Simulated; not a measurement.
Theory: DFT PBE, scalar-relativistic, plane waves, PAW. Settings: cutoff 420 eV, Γ-centred meshes spaced at most about 0.3 Å⁻¹, and about 0.25 Å⁻¹ or finer for metals (2π included), Gaussian smearing. No spin polarisation in the final relaxations.

All energies are static (0 K, no zero-point motion).

Two relaxed structures of La₃F:

1.

Space group P4/mmm (No. 123). a = 5.744 Å, b = 5.744 Å, c = 3.480 Å, α = 90.00°, β = 90.00°, γ = 90.00°
```tsv
atom	site	symmetry	x	y	z
La	2f	mmm.	0.0000	0.5000	0.0000
La	1b	4/mmm	0.0000	0.0000	0.5000
F	1d	4/mmm	0.5000	0.5000	0.5000
```

2.

Space group Pm-3m (No. 221). a = 4.848 Å, b = 4.848 Å, c = 4.848 Å, α = 90.00°, β = 90.00°, γ = 90.00°
```csv
atom,site,symmetry,x,y,z
La,3c,4/mm.m,0.0000,0.5000,0.5000
F,1a,m-3m,0.0000,0.0000,0.0000
```

Question: Which form is favoured at zero pressure, and by what margin per atom?

Answer: Cell 1 is lower, by 273 meV/atom. Cell 1 has space group P4/mmm (No. 123), 28.7 Å³/atom and no gap on its mesh; cell 2 has space group Pm-3m (No. 221), 28.5 Å³/atom and no gap. Counting La atoms around F (those within 1.25 times the shortest such distance or 1.15 times the sum of covalent radii, 1.27 where that leaves under three; a plus sign parts nearer from farther groups; the shortest distance is added where it exceeds 1.18 times the sum of covalent radii), cell 1 has F 8+4 from 3.4 Å and cell 2 has F 12 from 3.4 Å. In cell 1, La on a site of symmetry mmm has 4 F at 3.36 Å, 6 La at 3.36–3.48 Å and 4 La at 4.06 Å; La on a site of symmetry 4/mmm has 10 La at 3.36–3.48 Å and 4 F at 4.06 Å; F is surrounded by 8 La at 3.36 Å, 2 F at 3.48 Å and 4 La at 4.06 Å. In cell 2, around La lie 4 F at 3.43 Å and 8 La at 3.43 Å; F has 12 La at 3.43 Å. Both come from invented guesses. A third cell relaxed alike, in Pm-3m, lies 58 meV/atom below the lower of the two.

A magnetic state wasn't ruled out in cells without spin, among them Pm-3m. Cells relaxed within their symmetry can be saddle points.

Timing: 3 of the runs behind this (PBE cell relaxation; inputs of 4 atoms) took 52 s to 2.3 min of wall time each, on one thread of AMD EPYC (Zen 3). Launch command: `dft run input.yaml --threads 1 --pin off --max-ram 2560MiB --backend cpu --events-out ev --progress --plain --runs-dir out`. The hosts were shared, and the program was a development build.
